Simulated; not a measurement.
# Ga: a short molecular-dynamics run

What does Ga do over 60 steps of 0.5 fs under a Langevin thermostat at 300 K? The cell is a slab of 4 atoms, taken as it stands, without a relaxation.

Program: an electronic-structure code. Level of theory: DFT PBE, plane waves, PAW, scalar-relativistic, no spin polarisation. These are calculated values, not measurements.

### Step 1. The starting structure

The cell holds 4 atoms (Ga4): a = 2.828 Å, b = 3.385 Å, c = 15.680 Å, α = 90.00°, β = 90.00°, γ = 86.82°.

As a file:

```
CELL_PARAMETERS angstrom
2.82764 0.00000 0.00000
0.18778 -3.38018 0.00000
0.00000 0.00000 15.67989
ATOMIC_POSITIONS crystal
Ga 0.46280 0.78285 0.18570
Ga 0.93697 0.79328 0.44406
Ga 0.98699 0.27143 0.06448
Ga 0.49577 0.28972 0.32130
```

### Step 2. Dynamics

Contents of input.yaml:

```yaml
crystal:
  lattice:
    - [2.827644, 0.0, 0.0]
    - [0.187777, -3.380176, 0.0]
    - [0.0, 0.0, 15.679887]
  atoms:
    - { symbol: Ga, position: [0.462799, 0.78285, 0.185696] }
    - { symbol: Ga, position: [0.936965, 0.79328, 0.444061] }
    - { symbol: Ga, position: [0.986995, 0.271431, 0.06448] }
    - { symbol: Ga, position: [0.495774, 0.289717, 0.321301] }
kpoints:
  mp_grid: { grid: [5, 4, 1] }
magnetization:
  spin_polarized: false
scf:
  occupations: { method: fermi_dirac, width: 0.1 }
hamiltonian:
  pseudopotentials: { kind: paw }
  xc: pbe
basis:
  ecutwfc: 420
md:
  timestep: 0.5
  n_steps: 60
  ensemble: nvt_langevin
  temperature: 300.0
  initial_velocities: maxwell_boltzmann
  seed: 626044
```

Command:

```
> dft run input.yaml --threads 2 --pin off --max-ram 2560MiB --backend cpu --events-out ev --progress --plain --runs-dir out
```

Standard output:

```text
Warning: md: disabling space-group detection — thermal motion breaks the input geometry's symmetry, so no spatial operation reduces the k-mesh or symmetrises the density; time reversal is kept, so that k and −k are solved as one point where they differ and the mesh holds both, and exact exchange and, on two spinor components, a DFT+U term hold to it where the run has them: on two components no moment then forms, and a state that bears one, which a typed moment (crystal.atoms[].spin; refused beside efield: under a hybrid functional) reaches, can lie lower, under hf by electronvolts; crystal.symmetry.detect: false (a key that needs symmetry detection or time reversal refuses this as the deck is read) with time_reversal: false beside it drops time reversal too
Warning: RAYON_NUM_THREADS=2 ignored (pool sized by the plan → 2); use --threads N
Engine: dft, x86_64-unknown-linux-gnu
Pseudopotentials: kind: paw
Pseudopotential: Ga, paw, valence charge 13, recommended cutoff 420 eV (normal), Ga.paw
Functional definition: PBE
  parameter kappa = 0.804
  parameter beta = 0.06672455060314922
  exchange = pbe_x(kappa = kappa, mu = beta*pi^2/3)
  correlation = pbe_c(beta = beta)
Crystal: 4 atoms, lattice volume = 149.867 Å³
Basis set: ecut = 420 eV, 2939 PW (Γ), exchange–correlation on 40×48×216 points (8 copies of the dense FFT grid, shifted against one another)
Bands: 32, of which v1, the nominal top of the filled ones, is band 26 counted from 1 (25 counted from 0)
Symmetry: 1 space group operations
k-points: 11 of 20 (time reversal used)
Non-local potential: Ga, projectors of the file, l = 0: 2, l = 1: 2, l = 2: 3, l = 3: 1
PAW form: soft (Blöchl's): semilocal exchange-correlation on the pseudo side does not see the compensation charge
PAW one-centre angular grid: Ga, 590 points (default); XC on 64 Gauss nodes
Initial density: superposition of atomic densities (neutral atoms: chi_scale 0, normalization atom), corrected by the library's trained network
Initial wavefunctions: pseudopotential atomic-orbital guess
Functional: x = pbe(κ = 0.804, μ = 0.2195149727645171), c = pbe(β = 0.06672455060314922)
SCF iter   1: F=—  HF=-15131.486966 eV  |F-HF|=—  |Δ(HF+E_count)|=         —  Δρ=2.35e-3  dr2=2.47e-2  ethr=1.77e-3  ⟨swp⟩=6.4  Hψ=1386  notcnv=0
preconditioner: auto → LDOS  [metal: Δε(μ)=0.137 eV  Ē_g=15.342 eV  σ=0.100 eV  W_gap=0.32  n_scr=30 (ndim 8)  ℏωp=21.9 eV  f_vac=0.413  D(μ)=1.54/eV (n_scr^D=6)  β→1.0]
SCF iter   2: F=—  HF=-15131.481853 eV  |F-HF|=—  |Δ(HF+E_count)|=   5.11e-3  Δρ=1.56e-3  dr2=6.88e-3  ethr=4.75e-5  ⟨swp⟩=2.8  Hψ=784  notcnv=0  defer=2
SCF iter   3: F=—  HF=-15131.480242 eV  |F-HF|=—  |Δ(HF+E_count)|=   1.61e-3  Δρ=4.29e-4  dr2=4.60e-4  ethr=1.32e-5  ⟨swp⟩=2.0  Hψ=662  notcnv=0  defer=2
SCF iter   4: F=—  HF=-15131.480101 eV  |F-HF|=—  |Δ(HF+E_count)|=   1.42e-4  Δρ=1.55e-4  dr2=3.58e-5  ethr=8.84e-7  ⟨swp⟩=2.0  Hψ=638  notcnv=0  defer=2
SCF iter   5: F=—  HF=-15131.480080 eV  |F-HF|=—  |Δ(HF+E_count)|=   2.06e-5  Δρ=4.71e-5  dr2=4.84e-6  ethr=6.88e-8  ⟨swp⟩=2.0  Hψ=639  notcnv=0  defer=2
SCF iter   6: F=—  HF=-15131.480083 eV  |F-HF|=—  |Δ(HF+E_count)|=   2.51e-6  Δρ=1.44e-5  dr2=4.97e-7  ethr=9.30e-9  ⟨swp⟩=2.9  Hψ=703  notcnv=0  defer=1
SCF iter   7: F=—  HF=-15131.480083 eV  |F-HF|=—  |Δ(HF+E_count)|=   4.27e-7  Δρ=3.98e-6  dr2=3.29e-8  ethr=9.56e-10  ⟨swp⟩=3.0  Hψ=707  notcnv=0  defer=1
SCF iter   8: F=—  HF=-15131.480083 eV  |F-HF|=—  |Δ(HF+E_count)|=   3.76e-9  Δρ=2.31e-6  dr2=7.66e-9  ethr=7.69e-12  ⟨swp⟩=5.1  Hψ=1552  notcnv=0
SCF iter   9: F=-15131.480083 eV  HF=-15131.480083 eV  |F-HF|=3.13e-10  |Δ(HF+E_count)|=   4.21e-9  Δρ=4.85e-7  dr2=8.22e-10  ethr=7.69e-12  ⟨swp⟩=4.9  Hψ=1375  notcnv=0
SCF 1 converged in 9 iterations: F = -15131.480083 eV  dr2 = 8.22e-10
md step     0: t =     0.00 fs  T =   225.0 K  F+E_penalty+E_count = -15131.48008299 eV  E_kin = 0.116334 eV  (9 SCF iters)
[... 10 lines left out ...]
md step     1: t =     0.50 fs  T =   218.5 K  F+E_penalty+E_count = -15131.47965864 eV  E_kin = 0.112974 eV  (5 SCF iters)
[... 8 lines left out ...]
md step     2: t =     1.00 fs  T =   216.6 K  F+E_penalty+E_count = -15131.47923621 eV  E_kin = 0.112015 eV  (5 SCF iters)
[... 1 line left out ...]
md step     3: t =     1.50 fs  T =   218.0 K  F+E_penalty+E_count = -15131.47881907 eV  E_kin = 0.112724 eV  (5 SCF iters)
md step     4: t =     2.00 fs  T =   222.0 K  F+E_penalty+E_count = -15131.47840094 eV  E_kin = 0.114757 eV  (5 SCF iters)
md step     5: t =     2.50 fs  T =   221.2 K  F+E_penalty+E_count = -15131.47798873 eV  E_kin = 0.114360 eV  (2 SCF iters)
md step     6: t =     3.00 fs  T =   219.2 K  F+E_penalty+E_count = -15131.47760184 eV  E_kin = 0.113351 eV  (2 SCF iters)
md step     7: t =     3.50 fs  T =   208.0 K  F+E_penalty+E_count = -15131.47725950 eV  E_kin = 0.107529 eV  (4 SCF iters)
md step     8: t =     4.00 fs  T =   224.9 K  F+E_penalty+E_count = -15131.47695798 eV  E_kin = 0.116290 eV  (2 SCF iters)
md step     9: t =     4.50 fs  T =   239.4 K  F+E_penalty+E_count = -15131.47666601 eV  E_kin = 0.123781 eV  (3 SCF iters)
md step    10: t =     5.00 fs  T =   222.9 K  F+E_penalty+E_count = -15131.47636837 eV  E_kin = 0.115270 eV  (5 SCF iters)
md step    11: t =     5.50 fs  T =   217.5 K  F+E_penalty+E_count = -15131.47609343 eV  E_kin = 0.112450 eV  (3 SCF iters)
md step    12: t =     6.00 fs  T =   249.7 K  F+E_penalty+E_count = -15131.47582786 eV  E_kin = 0.129086 eV  (3 SCF iters)
md step    13: t =     6.50 fs  T =   284.5 K  F+E_penalty+E_count = -15131.47554133 eV  E_kin = 0.147118 eV  (2 SCF iters)
md step    14: t =     7.00 fs  T =   307.3 K  F+E_penalty+E_count = -15131.47519110 eV  E_kin = 0.158861 eV  (4 SCF iters)
md step    15: t =     7.50 fs  T =   313.6 K  F+E_penalty+E_count = -15131.47480401 eV  E_kin = 0.162167 eV  (2 SCF iters)
md step    16: t =     8.00 fs  T =   329.6 K  F+E_penalty+E_count = -15131.47440730 eV  E_kin = 0.170420 eV  (3 SCF iters)
md step    17: t =     8.50 fs  T =   314.9 K  F+E_penalty+E_count = -15131.47397208 eV  E_kin = 0.162833 eV  (2 SCF iters)
md step    18: t =     9.00 fs  T =   308.3 K  F+E_penalty+E_count = -15131.47351764 eV  E_kin = 0.159383 eV  (3 SCF iters)
md step    19: t =     9.50 fs  T =   317.8 K  F+E_penalty+E_count = -15131.47304113 eV  E_kin = 0.164327 eV  (2 SCF iters)
md step    20: t =    10.00 fs  T =   318.8 K  F+E_penalty+E_count = -15131.47255707 eV  E_kin = 0.164819 eV  (5 SCF iters)
md step    21: t =    10.50 fs  T =   314.2 K  F+E_penalty+E_count = -15131.47210468 eV  E_kin = 0.162450 eV  (3 SCF iters)
md step    22: t =    11.00 fs  T =   345.3 K  F+E_penalty+E_count = -15131.47171244 eV  E_kin = 0.178513 eV  (2 SCF iters)
md step    23: t =    11.50 fs  T =   356.4 K  F+E_penalty+E_count = -15131.47133387 eV  E_kin = 0.184280 eV  (3 SCF iters)
md step    24: t =    12.00 fs  T =   319.7 K  F+E_penalty+E_count = -15131.47093578 eV  E_kin = 0.165290 eV  (3 SCF iters)
md step    25: t =    12.50 fs  T =   327.3 K  F+E_penalty+E_count = -15131.47051839 eV  E_kin = 0.169213 eV  (3 SCF iters)
md step    26: t =    13.00 fs  T =   286.9 K  F+E_penalty+E_count = -15131.47007062 eV  E_kin = 0.148328 eV  (2 SCF iters)
md step    27: t =    13.50 fs  T =   295.0 K  F+E_penalty+E_count = -15131.46961518 eV  E_kin = 0.152535 eV  (3 SCF iters)
md step    28: t =    14.00 fs  T =   297.1 K  F+E_penalty+E_count = -15131.46913953 eV  E_kin = 0.153611 eV  (3 SCF iters)
md step    29: t =    14.50 fs  T =   318.8 K  F+E_penalty+E_count = -15131.46861385 eV  E_kin = 0.164812 eV  (2 SCF iters)
md step    30: t =    15.00 fs  T =   312.5 K  F+E_penalty+E_count = -15131.46806492 eV  E_kin = 0.161563 eV  (5 SCF iters)
md step    31: t =    15.50 fs  T =   280.5 K  F+E_penalty+E_count = -15131.46751832 eV  E_kin = 0.145028 eV  (3 SCF iters)
md step    32: t =    16.00 fs  T =   287.2 K  F+E_penalty+E_count = -15131.46695691 eV  E_kin = 0.148516 eV  (3 SCF iters)
md step    33: t =    16.50 fs  T =   291.0 K  F+E_penalty+E_count = -15131.46637872 eV  E_kin = 0.150472 eV  (2 SCF iters)
md step    34: t =    17.00 fs  T =   287.5 K  F+E_penalty+E_count = -15131.46583610 eV  E_kin = 0.148671 eV  (3 SCF iters)
md step    35: t =    17.50 fs  T =   252.9 K  F+E_penalty+E_count = -15131.46537982 eV  E_kin = 0.130758 eV  (2 SCF iters)
md step    36: t =    18.00 fs  T =   243.3 K  F+E_penalty+E_count = -15131.46500249 eV  E_kin = 0.125803 eV  (2 SCF iters)
md step    37: t =    18.50 fs  T =   257.7 K  F+E_penalty+E_count = -15131.46467809 eV  E_kin = 0.133239 eV  (3 SCF iters)
md step    38: t =    19.00 fs  T =   256.4 K  F+E_penalty+E_count = -15131.46438704 eV  E_kin = 0.132577 eV  (3 SCF iters)
md step    39: t =    19.50 fs  T =   247.9 K  F+E_penalty+E_count = -15131.46412346 eV  E_kin = 0.128151 eV  (3 SCF iters)
md step    40: t =    20.00 fs  T =   276.8 K  F+E_penalty+E_count = -15131.46388527 eV  E_kin = 0.143118 eV  (5 SCF iters)
md step    41: t =    20.50 fs  T =   286.7 K  F+E_penalty+E_count = -15131.46366877 eV  E_kin = 0.148235 eV  (3 SCF iters)
md step    42: t =    21.00 fs  T =   306.9 K  F+E_penalty+E_count = -15131.46346335 eV  E_kin = 0.158682 eV  (2 SCF iters)
md step    43: t =    21.50 fs  T =   310.0 K  F+E_penalty+E_count = -15131.46326809 eV  E_kin = 0.160305 eV  (3 SCF iters)
md step    44: t =    22.00 fs  T =   309.4 K  F+E_penalty+E_count = -15131.46308931 eV  E_kin = 0.159960 eV  (3 SCF iters)
md step    45: t =    22.50 fs  T =   299.5 K  F+E_penalty+E_count = -15131.46289529 eV  E_kin = 0.154862 eV  (2 SCF iters)
md step    46: t =    23.00 fs  T =   296.4 K  F+E_penalty+E_count = -15131.46271216 eV  E_kin = 0.153225 eV  (2 SCF iters)
md step    47: t =    23.50 fs  T =   307.3 K  F+E_penalty+E_count = -15131.46255963 eV  E_kin = 0.158882 eV  (3 SCF iters)
md step    48: t =    24.00 fs  T =   291.9 K  F+E_penalty+E_count = -15131.46237251 eV  E_kin = 0.150913 eV  (3 SCF iters)
md step    49: t =    24.50 fs  T =   274.8 K  F+E_penalty+E_count = -15131.46218422 eV  E_kin = 0.142079 eV  (2 SCF iters)
md step    50: t =    25.00 fs  T =   260.8 K  F+E_penalty+E_count = -15131.46200607 eV  E_kin = 0.134851 eV  (5 SCF iters)
md step    51: t =    25.50 fs  T =   288.8 K  F+E_penalty+E_count = -15131.46178371 eV  E_kin = 0.149332 eV  (3 SCF iters)
md step    52: t =    26.00 fs  T =   310.6 K  F+E_penalty+E_count = -15131.46156339 eV  E_kin = 0.160568 eV  (3 SCF iters)
md step    53: t =    26.50 fs  T =   295.2 K  F+E_penalty+E_count = -15131.46136826 eV  E_kin = 0.152652 eV  (2 SCF iters)
md step    54: t =    27.00 fs  T =   291.1 K  F+E_penalty+E_count = -15131.46117691 eV  E_kin = 0.150523 eV  (3 SCF iters)
md step    55: t =    27.50 fs  T =   287.6 K  F+E_penalty+E_count = -15131.46096432 eV  E_kin = 0.148702 eV  (2 SCF iters)
md step    56: t =    28.00 fs  T =   276.2 K  F+E_penalty+E_count = -15131.46072125 eV  E_kin = 0.142827 eV  (3 SCF iters)
md step    57: t =    28.50 fs  T =   289.9 K  F+E_penalty+E_count = -15131.46043937 eV  E_kin = 0.149882 eV  (3 SCF iters)
md step    58: t =    29.00 fs  T =   314.6 K  F+E_penalty+E_count = -15131.46011859 eV  E_kin = 0.162636 eV  (2 SCF iters)
md step    59: t =    29.50 fs  T =   311.6 K  F+E_penalty+E_count = -15131.45976870 eV  E_kin = 0.161111 eV  (2 SCF iters)
[... 7 lines left out ...]
md step    60: t =    30.00 fs  T =   334.5 K  F+E_penalty+E_count = -15131.45940931 eV  E_kin = 0.172967 eV  (5 SCF iters)
SCF converged after 5 iterations
Free energy (F): -15131.459409 eV
Harris-Foulkes:  -15131.459409 eV  (|F-HF|=1.30e-9)
Internal energy: -15131.407790 eV  (E = F + TS)
E sigma→0 (E₀):  -15131.433600 eV
Entropy (-TS):   -0.051619 eV (-12.905 meV/atom)
Fermi energy:    2.734042 eV
--- Per-component energies (eV) ---
  E_band       = -494.526009
  E_kinetic    = 456.018836
  E_local      = -24080.659344  (includes V_loc(G=0)·N_el)
  E_nonlocal   = 1687.587473
  E_hartree    = 11646.504745
  E_xc         = -275.767720
  E_vxc        = -229.981783  (∫ρ·V_xc dr)
  E_paw        = -7940.868858  (= ΣΔE_a)
  E_vpaw       = -1620.500291  (= ΣTr[D̂ρ^β])
  E_aug_tail   = -0.000439  (compensation charges beyond the density's cutoff)
  E_ewald      = 3375.777517
  E_smearing   = -0.051619  (= −TS)
  E_closure    = -0.000000  (closes the sum)
  Σ components = -15131.459409   (vs F -15131.459409, Δ=0.00e0)
--- Forces (eV/Å), atoms counted from 1 ---
  atom   1  Ga    -0.02613121     0.10238600    -0.35049431
  atom   2  Ga     0.05494930     0.13771939    -0.12921444
  atom   3  Ga     0.01879690     0.01282836     0.16722856
  atom   4  Ga    -0.04761577    -0.25293364     0.31248330
  max |Σ_I F_I| component: 3.11e-6 eV/Å
--- MD trajectory: 60 steps, t = 0.0 → 30.0 fs ---
  final state: T = 334.5 K   F+E_penalty+E_count = -15131.45940931 eV   E_kin = 0.172967 eV
```

It took 59 s on 2 threads of Intel Xeon 6975P-C (Granite Rapids), shared host; peak memory 0.43 GiB.

### Step 3. The trajectory

The trajectory, every 5 steps (energies from step 0); msd is the mean square displacement from the start, the centre of mass held:

| time (fs) | T (K) | potential energy change (meV/atom) | msd Ga (Å²) |
| --- | --- | --- | --- |
| 0.0 | 225 | 0.0 | 0.000 |
| 2.5 | 221 | 0.5 | 0.000 |
| 5.0 | 223 | 0.9 | 0.000 |
| 7.5 | 314 | 1.3 | 0.000 |
| 10.0 | 319 | 1.9 | 0.001 |
| 12.5 | 327 | 2.4 | 0.001 |
| 15.0 | 312 | 3.0 | 0.002 |
| 17.5 | 253 | 3.7 | 0.003 |
| 20.0 | 277 | 4.0 | 0.003 |
| 22.5 | 300 | 4.3 | 0.004 |
| 25.0 | 261 | 4.5 | 0.005 |
| 27.5 | 288 | 4.8 | 0.006 |
| 30.0 | 335 | 5.2 | 0.007 |

time (fs), T (K) and a bar:
```
      0.0        225 ##
      1.5        218 
      2.5        221 #
      4.0        225 #
      5.0        223 #
      6.5        285 ##############
      8.0        330 ########################
      9.0        308 ####################
     10.5        314 #####################
     11.5        356 ##############################
     13.0        287 ###############
     14.5        319 ######################
     15.5        280 ##############
     17.0        288 ###############
     18.5        258 #########
     19.5        248 ######
     21.0        307 ###################
     22.0        309 ####################
     23.5        307 ###################
     25.0        261 #########
     26.0        311 ####################
     27.5        288 ###############
     28.5        290 ################
     30.0        335 #########################
```

### Step 4. Frames from the trajectory

Extended XYZ, with forces in eV/Å:

```xyz
4
Lattice="2.828 0.000 0.000 0.188 -3.380 0.000 0.000 0.000 15.680" Properties=species:S:1:pos:R:3:forces:R:3 pbc="T T T" time_fs=4.0 T=225 dE=0.0031
Ga    1.462   -2.646    2.915    0.006    0.044   -0.229
Ga    2.802   -2.681    6.971    0.059    0.042   -0.169
Ga    2.830   -0.924    1.009   -0.022   -0.045    0.116
Ga    1.456   -0.967    5.032   -0.043   -0.042    0.282
4
Lattice="2.828 0.000 0.000 0.188 -3.380 0.000 0.000 0.000 15.680" Properties=species:S:1:pos:R:3:forces:R:3 pbc="T T T" time_fs=7.5 T=314 dE=0.0053
Ga    1.467   -2.646    2.917   -0.001    0.048   -0.247
Ga    2.803   -2.681    6.975    0.057    0.051   -0.181
Ga    2.818   -0.932    1.007   -0.014   -0.036    0.124
Ga    1.453   -0.955    5.029   -0.042   -0.063    0.304
4
Lattice="2.828 0.000 0.000 0.188 -3.380 0.000 0.000 0.000 15.680" Properties=species:S:1:pos:R:3:forces:R:3 pbc="T T T" time_fs=11.0 T=345 dE=0.0084
Ga    1.474   -2.647    2.920   -0.008    0.056   -0.268
Ga    2.804   -2.680    6.980    0.055    0.060   -0.193
Ga    2.804   -0.941    1.007   -0.006   -0.028    0.130
Ga    1.447   -0.942    5.026   -0.041   -0.088    0.331
4
Lattice="2.828 0.000 0.000 0.188 -3.380 0.000 0.000 0.000 15.680" Properties=species:S:1:pos:R:3:forces:R:3 pbc="T T T" time_fs=15.0 T=312 dE=0.0120
Ga    1.481   -2.647    2.925   -0.015    0.064   -0.293
Ga    2.804   -2.680    6.983    0.054    0.071   -0.198
Ga    2.790   -0.953    1.008    0.002   -0.016    0.138
Ga    1.441   -0.926    5.024   -0.041   -0.118    0.354
4
Lattice="2.828 0.000 0.000 0.188 -3.380 0.000 0.000 0.000 15.680" Properties=species:S:1:pos:R:3:forces:R:3 pbc="T T T" time_fs=19.0 T=256 dE=0.0157
Ga    1.487   -2.645    2.932   -0.021    0.072   -0.324
Ga    2.805   -2.684    6.982    0.055    0.086   -0.189
Ga    2.777   -0.962    1.008    0.009   -0.006    0.149
Ga    1.435   -0.912    5.025   -0.043   -0.151    0.365
4
Lattice="2.828 0.000 0.000 0.188 -3.380 0.000 0.000 0.000 15.680" Properties=species:S:1:pos:R:3:forces:R:3 pbc="T T T" time_fs=22.5 T=300 dE=0.0172
Ga    1.491   -2.642    2.935   -0.024    0.080   -0.335
Ga    2.809   -2.688    6.979    0.056    0.102   -0.172
Ga    2.767   -0.969    1.008    0.014    0.001    0.155
Ga    1.427   -0.897    5.028   -0.046   -0.183    0.353
4
Lattice="2.828 0.000 0.000 0.188 -3.380 0.000 0.000 0.000 15.680" Properties=species:S:1:pos:R:3:forces:R:3 pbc="T T T" time_fs=26.0 T=311 dE=0.0185
Ga    1.493   -2.640    2.939   -0.026    0.088   -0.343
Ga    2.815   -2.692    6.976    0.056    0.118   -0.153
Ga    2.757   -0.975    1.009    0.017    0.008    0.160
Ga    1.417   -0.884    5.033   -0.047   -0.214    0.336
4
Lattice="2.828 0.000 0.000 0.188 -3.380 0.000 0.000 0.000 15.680" Properties=species:S:1:pos:R:3:forces:R:3 pbc="T T T" time_fs=30.0 T=335 dE=0.0207
Ga    1.494   -2.641    2.943   -0.026    0.102   -0.350
Ga    2.822   -2.697    6.973    0.055    0.138   -0.129
Ga    2.749   -0.984    1.009    0.019    0.013    0.167
Ga    1.405   -0.869    5.040   -0.048   -0.253    0.312
```

### Step 5. Results

```
                             quantity                          value
                               length             60 steps of 0.5 fs
     temperature, first and last step                  225 and 335 K
             temperature, second half  mean 288 K, from 243 to 335 K
        potential energy, second half     +4 meV/atom from the start
mean square displacement, second half                    Ga 0.004 Å²
```

What this shows: Against a set 300 K the second half averages 288 K with a spread of 22 K (in equilibrium 4 atoms would scatter by about 122 K, over a far longer run). No atom gets farther than 0.11 Å from its start, with the drift of the whole removed, against a typical distance of 2.8 Å between sites at the start. Averages from a run of 30 fs with 4 atoms are rough.
